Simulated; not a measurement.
This run works on a proposed trial structure, not on a known crystal.

Input and command of a plane-wave DFT calculation:

```yaml
crystal:
  lattice:
    - [-2.834978298, 2.834978298, 5.6524555198]
    - [2.834978298, -2.834978298, 5.6524555198]
    - [2.834978298, 2.834978298, -5.6524555198]
  atoms:
    - { symbol: Zn, position: [0.25, 0.75, 0.5] }
    - { symbol: Zn, position: [0.75, 0.25, 0.5] }
    - { symbol: Zn, position: [0.5, 0.5, 0.0] }
    - { symbol: Cd, position: [0.0, 0.0, 0.0] }
    - { symbol: Se, position: [0.3945010086, 0.8672536101, 0.0] }
    - { symbol: Se, position: [0.8672536101, 0.3945010086, 0.0] }
    - { symbol: Se, position: [0.1327463899, 0.1327463899, 0.5272473985] }
    - { symbol: Se, position: [0.6054989914, 0.6054989914, 0.4727526015] }
basis:
  ecutwfc: 420
kpoints:
  mp_grid: { grid: [8, 8, 8] }
hamiltonian:
  xc: pbe
scf:
  occupations: { method: gaussian, width: 0.02 }
output:
  forces: true
  stress: true
  eigenvalues: true
relax:
  adjacent_minimum: "off"
  f_tol: 0.01
  max_steps: 30
  cell: { stress_tol: 0.1, fix: [volume] }
```

```bash
dft run input.yaml --threads 1 --pin off --max-ram 2560MiB --backend cpu --events-out ev --progress --plain --runs-dir out
```

Processor: Intel(R) Xeon(R) 6975P-C (Granite Rapids), 1 thread, on a host shared with other jobs.

Estimate time, memory and problem size.

About 2.3 min, peak memory 0.88 GiB. It solves 72 bands at 59 k points (after reduction by symmetry) with about 3571 plane waves, in 17 SCF iterations over 3 ionic steps.
